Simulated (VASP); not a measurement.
# PbSe: training a force field on the fly

PbSe, Fm-3m (no. 225), 64 atoms in the cell. PBE, machine-learned force field trained on the fly; PAW potentials Pb, Se (PBE set).

## Input

INCAR.step1:
```
PREC = Normal
ENCUT = 240
EDIFF = 1E-5
LREAL = Auto
ALGO = Fast
NELMIN = 4
NELM = 100
ISYM = 0
ISMEAR = 0
SIGMA = 0.05
LWAVE = False
LCHARG = False
IBRION = 0
ISIF = 2
TEBEG = 1280
POTIM = 2.0
RANDOM_SEED = 818260 0 0
MDALGO = 1
ANDERSEN_PROB = 0.1
NSW = 80
ML_LMLFF = True
ML_MODE = train
ML_CTIFOR = 1E-6
ML_ICRITERIA = 0
ML_NMDINT = 1
```

INCAR.step2:
```
PREC = Normal
ENCUT = 240
EDIFF = 1E-5
LREAL = Auto
ALGO = Fast
NELMIN = 4
NELM = 100
ISYM = 0
ISMEAR = 0
SIGMA = 0.05
LWAVE = False
LCHARG = False
IBRION = 0
ISIF = 2
TEBEG = 768
POTIM = 2.0
RANDOM_SEED = 952559 0 0
MDALGO = 3
LANGEVIN_GAMMA = 10 10
NSW = 1500
TEEND = 1600
ML_LMLFF = True
ML_MODE = train
ML_CTIFOR = 0.02
```

INCAR.step3:
```
PREC = Normal
ENCUT = 240
EDIFF = 1E-5
LREAL = Auto
ALGO = Fast
NELMIN = 4
NELM = 100
ISYM = 0
ISMEAR = 0
SIGMA = 0.05
LWAVE = False
LCHARG = False
ML_LMLFF = True
ML_MODE = refit
```

INCAR.step4:
```
PREC = Normal
ENCUT = 240
ISYM = 0
ISMEAR = 0
SIGMA = 0.05
LWAVE = False
LCHARG = False
ML_LMLFF = True
ML_MODE = run
NWRITE = 2
IBRION = -1
NSW = 0
```

INCAR.step5:
```
PREC = Normal
ENCUT = 240
EDIFF = 1E-5
LREAL = Auto
ALGO = Fast
NELMIN = 4
NELM = 100
ISYM = 0
ISMEAR = 0
SIGMA = 0.05
LWAVE = False
LCHARG = False
```

INCAR.step6:
```
PREC = Normal
ENCUT = 240
ISYM = 0
ISMEAR = 0
SIGMA = 0.05
LWAVE = False
LCHARG = False
ML_LMLFF = True
ML_MODE = run
NWRITE = 0
IBRION = 2
NSW = 300
EDIFFG = -2E-4
ISIF = 2
```

INCAR.step9:
```
PREC = Normal
ENCUT = 240
ISYM = 0
ISMEAR = 0
SIGMA = 0.05
LWAVE = False
LCHARG = False
ML_LMLFF = True
ML_MODE = run
NWRITE = 0
IBRION = 6
NFREE = 2
POTIM = 0.01
NSW = 1
PHON_LMC = True
PHON_NSTRUCT = -1
ISIF = 2
```

KPOINTS:
```
k-points
0
Gamma
  1 1 1
```

POSCAR.step1:
```
PbSe
1.0
   12.2426000000      0.0000000000      0.0000000000
    0.0000000000     12.2426000000      0.0000000000
    0.0000000000      0.0000000000     12.2426000000
Pb Se
32 32
Direct
   -0.0049342400      0.0025297300      0.0105422900
    0.0046598400     -0.0037251400      0.5007962100
    0.0014570400      0.5016687800      0.0052883600
    0.0028395000      0.5002046100      0.4984785000
    0.5016111800      0.0028497400     -0.0012854400
    0.5028842100      0.0055129300      0.5013225900
    0.4996497900      0.4933775400      0.0001009400
    0.5027552300      0.5024117500      0.5037810500
   -0.0070983600      0.2474646400      0.2403755100
   -0.0014728300      0.2439173500      0.7458572300
    0.0003528900      0.7456237600      0.2472244400
    0.0032461300      0.7561496900      0.7506252700
    0.5015340500      0.2542416700      0.2549338300
    0.4920014800      0.2548354200      0.7549304400
    0.4990738400      0.7504472200      0.2479271800
    0.4919345200      0.7449623000      0.7482972100
    0.2476885200     -0.0097115300      0.2568670200
    0.2476258400     -0.0004666500      0.7481032800
    0.2505975600      0.5021547700      0.2544467500
    0.2527100000      0.4951016100      0.7531604400
    0.7459482800      0.0002056800      0.2514785900
    0.7536970500      0.0035520700      0.7505917000
    0.7480227400      0.5028969700      0.2534261300
    0.7498289200      0.5012481900      0.7490891200
    0.2435741600      0.2455507300      0.0062927400
    0.2468946500      0.2480291100      0.4946617100
    0.2538685100      0.7499103300      0.0051571700
    0.2542430500      0.7478252300      0.4977380300
    0.7536709100      0.2494987800      0.0022883300
    0.7556409600      0.2448549400      0.4991497100
    0.7527904400      0.7486400700      0.0018236600
    0.7461828600      0.7491175900      0.4974453700
    0.2535610100     -0.0009468900      0.0020866100
    0.2492917200      0.0050890000      0.4888562800
    0.2467182100      0.5000409000      0.0056918000
    0.2546196900      0.4992577100      0.4960120900
    0.7524980500     -0.0092589100     -0.0020250400
    0.7496124200     -0.0016746000      0.4944196000
    0.7499347800      0.5010029500     -0.0020605800
    0.7512749200      0.5105136300      0.5005101300
    0.2445693900      0.2486580700      0.2505321900
    0.2526687600      0.2438659200      0.7445584300
    0.2446347500      0.7507326500      0.2490282300
    0.2452617600      0.7465210600      0.7460970200
    0.7498610900      0.2432495700      0.2513421900
    0.7498348200      0.2521810400      0.7498291000
    0.7536084700      0.7588470700      0.2462658800
    0.7552639700      0.7553831300      0.7446565100
   -0.0008544500     -0.0005164300      0.2490772600
    0.0005052800     -0.0027388000      0.7543180500
    0.0066328500      0.5023840300      0.2430648500
    0.0016310100      0.5033125900      0.7562688300
    0.4973520300     -0.0032260700      0.2463521700
    0.4981870600     -0.0074562800      0.7549532700
    0.5024748700      0.5006576900      0.2513753100
    0.5033544800      0.5018450400      0.7460463900
    0.0089502900      0.2442954800      0.0019611700
   -0.0034764800      0.2506854400      0.5035903700
   -0.0001299200      0.7506834700     -0.0001056600
    0.0054099900      0.7537119300      0.4990503600
    0.5013375100      0.2509785600      0.0028211100
    0.4995071400      0.2493253900      0.4974298700
    0.4950270100      0.7477318700      0.0036138000
    0.4974664400      0.7561229000      0.5015573300
```

Commands (each step's output is kept before the next begins):
```
cat potpaw_PBE.64/Pb/POTCAR potpaw_PBE.64/Se/POTCAR > POTCAR
cp INCAR.step1 INCAR
cp POSCAR.step1 POSCAR
mpirun -np 8 vasp_gam > vasp.out
cp ML_ABN ../ML_AB
cp CONTCAR POSCAR
cp ../ML_AB ML_AB
cp INCAR.step2 INCAR
mpirun -np 8 vasp_gam > vasp.out
cp ML_ABN ../ML_AB
cp CONTCAR POSCAR
cp ../ML_AB ML_AB
cp INCAR.step3 INCAR
mpirun -np 8 vasp_gam > vasp.out
cp ML_FFN ../ML_FF
cp ../ML_FF ML_FF
rm ML_AB
cp INCAR.step4 INCAR
mpirun -np 8 vasp_gam > vasp.out
cp INCAR.step5 INCAR
mpirun -np 8 vasp_gam > vasp.out
cp INCAR.step6 INCAR
cp POSCAR.step1 POSCAR
mpirun -np 8 vasp_gam > vasp.out
cp CONTCAR ../POSCAR.min
cp CONTCAR POSCAR
cp INCAR.step5 INCAR
mpirun -np 8 vasp_gam > vasp.out
cp INCAR.step4 INCAR
mpirun -np 8 vasp_gam > vasp.out
cp INCAR.step9 INCAR
mpirun -np 8 vasp_gam > vasp.out
cp DYNMATFULL ../DYNMATFULL
```

## Result

- Force error of the fit (eV/Å): 0.090
- Energy error of the fit (eV/atom): 0.0023
- DFT steps: 246

The training runs are MD at 768 to 1600 K, 3.2 ps in all.

Between the last frame of the training run and the structure relaxed on the force field, the force field gives 12.160 eV and DFT 9.420 eV.

So the force field is off by 2.74 eV there.

ML_LOGFILE.step1:
```
# STATUS This line describes the overall status of each step.
# STATUS
# STATUS nstep ..... MD time step or input structure counter
# STATUS state ..... One-word description of step action
# STATUS             - "accurate"  (1) : Errors are low, force field is used
# STATUS             - "threshold" (2) : Errors exceeded threshold, structure is sampled from ab initio
# STATUS             - "learning"  (3) : Stored configurations are used for training force field
# STATUS             - "critical"  (4) : Errors are high, ab initio sampling and learning is enforced
# STATUS             - "predict"   (5) : Force field is used in prediction mode only, no error checking
# STATUS             - "predfast"  (6) : Prediction mode only, no error checking, no error estimates
# STATUS             - "interval"  (7) : Errors exceeded threshold, but too close to last sampling (ML_NMDINT)
# STATUS is ........ Integer representation of above one-word description (integer in parenthesis)
# STATUS doabin .... Perform ab initio calculation (T/F)
# STATUS iff ....... Force field available (T/F, False after startup hints to possible convergence problems)
[... 34 lines left out ...]
BEEF                   77   3.84656202E-06   2.43118885E-02   9.65612281E-03   1.00000000E-06   2.83842971E-01   1.55943280E-01
BEEF                   78   3.78974405E-06   2.36559170E-02   9.55280358E-03   1.00000000E-06   2.78614103E-01   1.55274505E-01
BEEF                   79   3.88036095E-06   2.35735960E-02   9.67516097E-03   1.00000000E-06   2.79660904E-01   1.57492998E-01
BEEF                   80   3.79553152E-06   2.28180619E-02   9.53055615E-03   1.00000000E-06   2.72439368E-01   1.55061948E-01
ERR                    77   5.69368728E-04   4.72518000E-02   5.13577307E-01
ERR                    78   6.09527599E-04   4.69245542E-02   4.70228657E-01
ERR                    79   5.64271401E-04   4.82809039E-02   5.27391160E-01
ERR                    80   7.08217851E-04   4.75568316E-02   5.21783445E-01
```

ML_LOGFILE.step2:
```
# STATUS This line describes the overall status of each step.
# STATUS
# STATUS nstep ..... MD time step or input structure counter
# STATUS state ..... One-word description of step action
# STATUS             - "accurate"  (1) : Errors are low, force field is used
# STATUS             - "threshold" (2) : Errors exceeded threshold, structure is sampled from ab initio
# STATUS             - "learning"  (3) : Stored configurations are used for training force field
# STATUS             - "critical"  (4) : Errors are high, ab initio sampling and learning is enforced
# STATUS             - "predict"   (5) : Force field is used in prediction mode only, no error checking
# STATUS             - "predfast"  (6) : Prediction mode only, no error checking, no error estimates
# STATUS             - "interval"  (7) : Errors exceeded threshold, but too close to last sampling (ML_NMDINT)
# STATUS is ........ Integer representation of above one-word description (integer in parenthesis)
# STATUS doabin .... Perform ab initio calculation (T/F)
# STATUS iff ....... Force field available (T/F, False after startup hints to possible convergence problems)
[... 34 lines left out ...]
BEEF                 1497   1.80473288E-05   1.14547297E-01   4.12583199E-02   8.13031478E-02   7.72660851E-01   5.76948451E-01
BEEF                 1498   1.81466325E-05   1.12254581E-01   4.14593345E-02   8.13031478E-02   7.77672116E-01   5.80375903E-01
BEEF                 1499   1.82508843E-05   1.11343751E-01   4.16466406E-02   8.13031478E-02   7.82962314E-01   5.83809032E-01
BEEF                 1500   1.72294017E-05   8.91261649E-02   3.66503413E-02   8.26299944E-02   6.46006736E-01   4.76004034E-01
ERR                  1353   2.88431550E-03   9.23874778E-02   1.15044789E+00
ERR                  1403   2.88003281E-03   9.34073040E-02   1.15838948E+00
ERR                  1453   2.70301378E-03   9.42626126E-02   1.18661930E+00
ERR                  1500   2.69752943E-03   9.50251288E-02   1.18034351E+00
```

ML_LOGFILE.step3:
```
# STATUS This line describes the overall status of each step.
# STATUS
# STATUS nstep ..... MD time step or input structure counter
# STATUS state ..... One-word description of step action
# STATUS             - "accurate"  (1) : Errors are low, force field is used
# STATUS             - "threshold" (2) : Errors exceeded threshold, structure is sampled from ab initio
# STATUS             - "learning"  (3) : Stored configurations are used for training force field
# STATUS             - "critical"  (4) : Errors are high, ab initio sampling and learning is enforced
# STATUS             - "predict"   (5) : Force field is used in prediction mode only, no error checking
# STATUS             - "predfast"  (6) : Prediction mode only, no error checking, no error estimates
# STATUS             - "interval"  (7) : Errors exceeded threshold, but too close to last sampling (ML_NMDINT)
# STATUS is ........ Integer representation of above one-word description (integer in parenthesis)
# STATUS doabin .... Perform ab initio calculation (T/F)
# STATUS iff ....... Force field available (T/F, False after startup hints to possible convergence problems)
[... 19 lines left out ...]
# BEEF bee_max_stress ... Bayesian error estimate of stresses (max) (kB)
# BEEF bee_ave_stress ... Bayesian error estimate of stresses (average) (kB)
# BEEF              nstep       bee_energy    bee_max_force    bee_ave_force        threshold   bee_max_stress   bee_ave_stress
# BEEF                  2                3                4                5                6                7                8
# SPRSC This line shows the results of sparsification regarding the number
# SPRSC of reference structures and local reference configurations.
# SPRSC
STATUS                  0  learning  3      T      F         0         0
STATUS                  1  accurate  1      F      T         1         1
SPRSC                   0       245       245 Pb      1445      1445 Se      1515      1515
ERR                     0   2.27999243E-03   9.03037917E-02   1.17574980E+00
```

VASP 6.6.1 took 5119 s on 8 cores (Intel Xeon Platinum 8259CL @ 2.50GHz (Skylake/Cascade Lake)), a shared host.
